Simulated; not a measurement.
# ZrO2: response to strain

Aim: deform ZrO2 (equal xx and yy strain of +1 %) and compute stress, forces and field gradients with LAPW, PAW and all-electron datasets made for the crystal.

Computed with an electronic-structure code (DFT PBEsol, scalar-relativistic, unless a step's input says otherwise).

**1. The system as given**

It takes space group P4_2/nmc (No. 137, tetragonal). Conventional cell: a = 3.596 Å, b = 3.596 Å, c = 5.177 Å, α = 90.00°, β = 90.00°, γ = 90.00°. Around Zr (site symmetry -4m2) lie 8 O at 2.08 to 2.37 Å. Around O (site symmetry 2mm) lie 4 Zr at 2.08 to 2.37 Å.

Structure file:

```xyz
6
Lattice="3.5961 0.0000 0.0000 0.0000 3.5961 0.0000 0.0000 0.0000 5.1770" Properties=species:S:1:pos:R:3 pbc="T T T"
Zr    0.0000    0.0000    0.0000
Zr    1.7981    1.7981    2.5885
O     0.0000    1.7981    1.0509
O     0.0000    1.7981    3.6394
O     1.7981    0.0000    1.5376
O     1.7981    0.0000    4.1261
```

Atoms are numbered in the order of the input: Zr1, Zr2, O3, O4, O5, O6.

**2. The deformed structure**

Space group P4_2/nmc before, P4_2/nmc after.

**3. All-electron LAPW**

input.yaml reads:

```yaml
crystal:
  lattice:
    - [3.632061, 0.0, 0.0]
    - [0.0, 3.632061, 0.0]
    - [0.0, 0.0, 5.177]
  atoms:
    - { symbol: Zr, position: [0.0, 0.0, 0.0] }
    - { symbol: Zr, position: [0.5, 0.5, 0.5] }
    - { symbol: O, position: [0.0, 0.5, 0.203] }
    - { symbol: O, position: [0.0, 0.5, 0.703] }
    - { symbol: O, position: [0.5, 0.0, 0.297] }
    - { symbol: O, position: [0.5, 0.0, 0.797] }
kpoints:
  mp_grid: { grid: [6, 6, 4] }
  band_path:
    path:
      - [0.0, 0.0, 0.0]
      - [0.0, 0.5, 0.0]
      - [0.5, 0.5, 0.0]
      - [0.0, 0.0, 0.0]
      - [0.0, 0.0, 0.5]
      - [0.0, 0.5, 0.5]
      - [0.5, 0.5, 0.5]
      - [0.0, 0.0, 0.5]
      - [0.0, 0.5, 0.0]
    npoints: 5
scf:
  occupations: { method: fermi_dirac, width: 0.01 }
hamiltonian:
  xc: pbesol
  pseudopotentials: { kind: all_electron, lapw: { basis_error: 0.0005 } }
output:
  forces: true
  stress: true
  eigenvalues: true
```

Started as:

```bash
dft run input.yaml --threads 2 --pin off --max-ram 8192MiB --backend cpu --events-out ev --progress --plain --runs-dir out
```

**4. PAW on the default files**

input.yaml reads:

```yaml
crystal:
  lattice:
    - [3.632061, 0.0, 0.0]
    - [0.0, 3.632061, 0.0]
    - [0.0, 0.0, 5.177]
  atoms:
    - { symbol: Zr, position: [0.0, 0.0, 0.0] }
    - { symbol: Zr, position: [0.5, 0.5, 0.5] }
    - { symbol: O, position: [0.0, 0.5, 0.203] }
    - { symbol: O, position: [0.0, 0.5, 0.703] }
    - { symbol: O, position: [0.5, 0.0, 0.297] }
    - { symbol: O, position: [0.5, 0.0, 0.797] }
kpoints:
  mp_grid: { grid: [6, 6, 4] }
scf:
  occupations: { method: fermi_dirac, width: 0.01 }
hamiltonian:
  xc: pbesol
  pseudopotentials: { kind: paw }
output:
  forces: true
  stress: true
  eigenvalues: true
  efg: { contact_densities: true }
```

**5. All-electron PAW on datasets made for the crystal**

Changes to input.yaml since step 4:

```diff
@@ -18,3 +18,3 @@
   xc: pbesol
-  pseudopotentials: { kind: paw }
+  pseudopotentials: { kind: all_electron, datasets: crystal }
 output:
```

(Steps that only read results are left out.)

Before running it: what results should come out? Wanted: pressure; largest shear or deviatoric stress.

The runs gave:

```
                                 quantity                                              value
                                 pressure  LAPW -6.73, PAW -6.71, crystal datasets -6.72 GPa
largest shear or deviatoric stress (LAPW)                                           3.21 GPa
```

**Reading.** The largest part of the stress beyond the pressure is 3.21 GPa in size, in the zz component; the atoms are carried along and not relaxed. No run of the undeformed cell stands beside it, so the pressure holds what the given cell had before the change. PAW: stress within 0.03 GPa of LAPW, forces within 3 meV/Å. Crystal datasets: stress within 0.01 GPa of LAPW, forces within 1 meV/Å.

Cost: 3 timed runs behind this (inputs of 6 atoms) took 2.3 to 28 s of wall time each, on 2 threads of Intel Xeon Platinum 8488C (Sapphire Rapids). The hosts were shared with other jobs. The program was a development build.
